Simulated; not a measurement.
The calculation used DFT PBE, scalar-relativistic, plane waves, PAW. The screen uses 420 eV, coarse Γ-centred meshes (up to 0.6 Å⁻¹ on the start cell), Gaussian smearing of 0.15 eV, tolerances of 0.08 eV/Å and 0.8 GPa and 16 steps at most, with the symmetry of each start kept. No spin polarisation. Energies are free energies per atom, good to about 0.1 eV/atom between metallic cells, end volumes are rough, and groups of ends are read at 0.1 Å.

Two unrelaxed guesses for Rb3Sc2N3:

A.

```
Rb Sc N
1.0
     5.52410    0.00000    0.00000
     0.00000    5.52410    0.00000
     0.00000    0.00000    7.32808
Rb Sc N
3 2 3
Direct
  0.00000 0.50000 0.32040
  0.50000 0.00000 0.32040
  0.50000 0.50000 0.44543
  0.00000 0.50000 0.95094
  0.50000 0.00000 0.95094
  0.00000 0.50000 0.56778
  0.50000 0.00000 0.56778
  0.50000 0.50000 0.73716
```

B.

```
Rb Sc N
1.0
     3.46370    1.99977    5.13078
    -3.46370    1.99977    5.13078
     0.00000   -3.99953    5.13078
Rb Sc N
3 2 3
Direct
  0.50000 0.50000 0.00000
  0.00000 0.50000 0.50000
  0.50000 0.00000 0.50000
  0.85944 0.85944 0.85944
  0.14056 0.14056 0.14056
  0.00000 0.00000 0.50000
  0.50000 0.00000 0.00000
  0.00000 0.50000 0.00000
```

Question: Which is lower as given, and which after relaxing?

Answer: As given, B is lower by 2.75 eV/atom. Relaxed, B is lower by 0.70 eV/atom, so the order holds. A goes from P4mm at 28.0 Å³/atom to P4mm at 25.6 Å³/atom and gains 2.09 eV/atom. B goes from R-3m at 26.7 Å³/atom to R-3m at 25.4 Å³/atom and gains 0.03 eV/atom. The closest pair in A goes from Rb–N at 1.81 Å to Sc–N at 1.82 Å. The closest pair in B goes from Sc–N at 2.04 Å to Sc–N at 2.08 Å. At the end: counting N atoms around Rb and Sc (those within 1.25 times the shortest such distance or 1.15 times the sum of covalent radii, 1.27 where that leaves under three; a plus sign parts nearer from farther groups; a slash parts the counts of unlike sites), A has Rb 1+2/4+1, Sc 1+2 and B has Rb 4, Sc 3.

Run times: of two of the runs behind this (PBE cell relaxation; inputs of 8 atoms), the shorter needed 20 s of wall time and the longer 94 s, on one thread of Arm Neoverse N1. Launch command: `dft run input.yaml --threads 1 --pin off --max-ram 2560MiB --backend cpu --events-out ev --progress --plain --runs-dir out`. The hosts were shared, and the program was a development build.
